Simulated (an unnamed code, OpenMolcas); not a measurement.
# Computed against measured: atomisation enthalpy at 298 K

6 molecules with oxygen; the atomisation enthalpy at 298 K in kJ/mol, computed less measured. Shapes, held fixed at every level: PBE0-D4/def2-TZVP. Flexible molecules stand in one conformer, not always the lowest. Thermal terms are harmonic and unscaled (PBE0-D4/def2-TZVP); the spin-orbit lowering of the free atoms is taken from their spectra. Programs: unnamed code, OpenMolcas 26.06. Measured values: Active Thermochemical Tables, CRC Handbook of Chemistry and Physics, NIST-JANAF tables.

Levels: A = HF/3-21G; B = PBE-D4/def2-TZVPP; C = MP2/def2-TZVPP; D = CCSD(T)/def2-SVP.

```tsv
molecule	from tabulated heats	A	B	C	D
N2O (nitrous oxide)	1112	-1144	+168	+33	-125
B(OH)O (oxoborinic acid)	1847	-756	+54	+24	-109
C2H5O (ethoxy radical)	2784	-888	+83	-56	-128
C3H6O (acetone)	3924	-1283	+101	-36	-168
C3H8O (1-propanol)	4399	-1386	+73	-60	-202
C3H8O2 (SMILES COCOC)	4742	-1643	+111	-47	-230
```

(1) Which level does best on this set, which worst, and which err to one side?

Results:

(1) 
| level | kind | mean error | mean absolute error | worst case |
| --- | --- | --- | --- | --- |
| HF/3-21G | Hartree–Fock | -1183.3 | 1183.3 | C3H8O2 |
| PBE-D4/def2-TZVPP | GGA | +98.3 | 98.3 | N2O |
| MP2/def2-TZVPP | perturbation theory | -23.7 | 42.7 | C3H8O |
| CCSD(T)/def2-SVP | coupled cluster or CI | -160.3 | 160.3 | C3H8O2 |

On this set MP2/def2-TZVPP has the smallest mean absolute error and HF/3-21G the largest. HF/3-21G is too low in 6 of 6; PBE-D4/def2-TZVPP is too high in 6 of 6; MP2/def2-TZVPP is too low in 4 of 6; CCSD(T)/def2-SVP is too low in 6 of 6. The tabulated value of B(OH)O is in doubt (older tables, estimates, or at odds with other calculations) and kept here. Over the 5 molecules whose values aren't doubted the mean absolute errors are A 1268.8; B 107.2; C 46.4; D 170.6. For HF/3-21G and CCSD(T)/def2-SVP the error grows with the size of the molecule. Where a negative error exceeds the measured value, the molecule comes out unbound. Hartree–Fock lacks correlation and underbinds. Rows in very small basis sets show the basis more than the method. Correlated wave functions converge slowly with the basis. Open shells run unrestricted. The set is small.

Wall times: PBE-D4/def2-TZVPP single point in the unnamed code (6 runs, 3 to 13 atoms), 0.5 to 6 s each on 2 to 4 threads; CCSD(T)/def2-SVP single point in the unnamed code (6 runs, 3 to 13 atoms), 0.4 to 7 s each on 2 to 4 threads; CCSD(T)/def2-TZVPP single point in the unnamed code (6 runs, 3 to 13 atoms), 1.4 s to 3.1 min each on 2 to 4 threads; PBE0-D4/def2-TZVP vibrational analysis in the unnamed code (6 runs, 3 to 13 atoms), 8 s to 2.4 min each on 2 to 4 threads. They ran on various Arm Neoverse processors (where recorded). Each time covers all that its run computed. Some hosts were shared, and the unnamed code was a development build.
